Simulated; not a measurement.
Input of a run:

input.yaml

```yaml
crystal:
  lattice:
    - [2.83632511, 0.0, 0.0]
    - [-1.41816255, 2.4563296, 0.0]
    - [0.0, 0.0, 2.76811278]
  atoms:
    - { symbol: Cu, position: [0.0, 0.0, 0.0] }
    - { symbol: O, position: [0.6666666667, 0.3333333333, 0.5] }
hamiltonian:
  xc: pbe
  pseudopotentials: { kind: paw }
kpoints:
  mp_grid: { grid: [11, 11, 10] }
  band_path:
    path:
      - [[0.0, 0.0, 0.0], [0.5, 0.0, 0.0], [0.3333333333, 0.3333333333, 0.0], [0.0, 0.0, 0.0], [0.0, 0.0, 0.5], [0.5, 0.0, 0.5], [0.3333333333, 0.3333333333, 0.5], [0.0, 0.0, 0.5]]
      - [[0.5, 0.0, 0.5], [0.5, 0.0, 0.0]]
      - [[0.3333333333, 0.3333333333, 0.0], [0.3333333333, 0.3333333333, 0.5]]
    npoints: 14
scf:
  occupations: { method: fermi_dirac, width: 0.05 }
  n_extra_bands: 6
output:
  forces: true
  stress: true
  eigenvalues: true
  fatbands: false
  write_density: true
  write_potential: true
  elf: true
  volumetric_format: npy
```

Potentials or basis: built-in PAW.

Command:

```bash
$ dft run input.yaml --threads 2 --pin off --max-ram 5632MiB --backend cpu --events-out ev --progress --plain --runs-dir out
```

Question: What does it give for the pressure?

Answer: -0.5 GPa.

Question: What does it give for the band gap on the k mesh?

Answer: None (metal or under the smearing width).

Stress tensor (GPa, compression positive):
```
 2.93  0.00  0.00
 0.00  2.93  0.00
 0.00  0.00 -7.35
```

Caveat: the pressure holds a Pulay correction of +0.7 GPa for the finite cutoff; an odd number of electrons without spin polarisation forces a metal; a magnetic or distorted state may lie lower; the run has no spin polarisation; semilocal functionals often make such compounds metallic where correlation or magnetic order opens a gap, which also shifts bond lengths. With open d or f shells a metallic result of PBE can be an artefact of self-interaction; +U or a hybrid may open a gap.

Timing: the PBE band structure behind this (2 atoms in its input) took 3.7 s of wall time on 2 threads of Arm Neoverse V1, with a peak memory of 0.31 GiB. The host was shared with other jobs. The program was a development build.
